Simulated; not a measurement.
What a trial cell of GeAs relaxes into

Computed with DFT PBE, scalar-relativistic, plane waves, PAW. Cutoff 420 eV, Γ-centred k mesh, Gaussian smearing, no spin polarisation in the final step.

GeAs was placed on the GeS structure type (Pnma, No. 62), with As in place of S, at a guessed volume.

```
CELL_PARAMETERS angstrom
11.18851 0.00000 0.00000
0.00000 3.91169 0.00000
0.00000 0.00000 4.60830
ATOMIC_POSITIONS crystal
Ge 0.12100 0.25000 0.10600
Ge 0.87900 0.75000 0.89400
Ge 0.37900 0.75000 0.60600
Ge 0.62100 0.25000 0.39400
As 0.85200 0.25000 0.50300
As 0.14800 0.75000 0.49700
As 0.64800 0.75000 0.00300
As 0.35200 0.25000 0.99700
```

Cell and atoms relax at zero pressure; the relaxation can't lower the symmetry of the start. After a coarse first stage the cell is made exact in the group found at 0.06 Å.

The zero of energy is the elements' standard structures at the same level; no fitted shifts are applied.

Question: Which crystal results?

Answer: It keeps Pnma (No. 62), but not the shape of the type it started on. Conventional cell: a = 10.356 Å, b = 3.853 Å, c = 4.548 Å. Around Ge lie 4 As at 2.53–2.73 Å; around As lie 4 Ge at 2.53–2.73 Å.

```cif
data_structure
_symmetry_space_group_name_H-M 'Pnma'
_symmetry_Int_Tables_number 62
_cell_length_a 10.3563
_cell_length_b 3.8533
_cell_length_c 4.5483
_cell_angle_alpha 90.000
_cell_angle_beta 90.000
_cell_angle_gamma 90.000
_cell_volume 181.50
loop_
_atom_site_label
_atom_site_type_symbol
_atom_site_symmetry_multiplicity
_atom_site_Wyckoff_symbol
_atom_site_fract_x
_atom_site_fract_y
_atom_site_fract_z
_atom_site_occupancy
Ge1 Ge 4 c 0.13461 0.25000 0.38035 1
As1 As 4 c 0.87662 0.25000 0.26066 1
```

Question: What are its volume, energy, density and gap?

Answer: The volume per atom is 22.69 Å³ and the density is 5.40 g/cm³. The energy over the elements is 0.10 eV/atom. The gap on the 4×10×8 mesh is 0 eV (a metal).

The final run used a 4×10×8 mesh on its 8-atom cell and 0.10 eV smearing. For metals, differences of a few meV/atom aren't resolved. Symmetry constrained the relaxation, so the result can be a saddle point. The steps took roughly 24 core-minutes in all.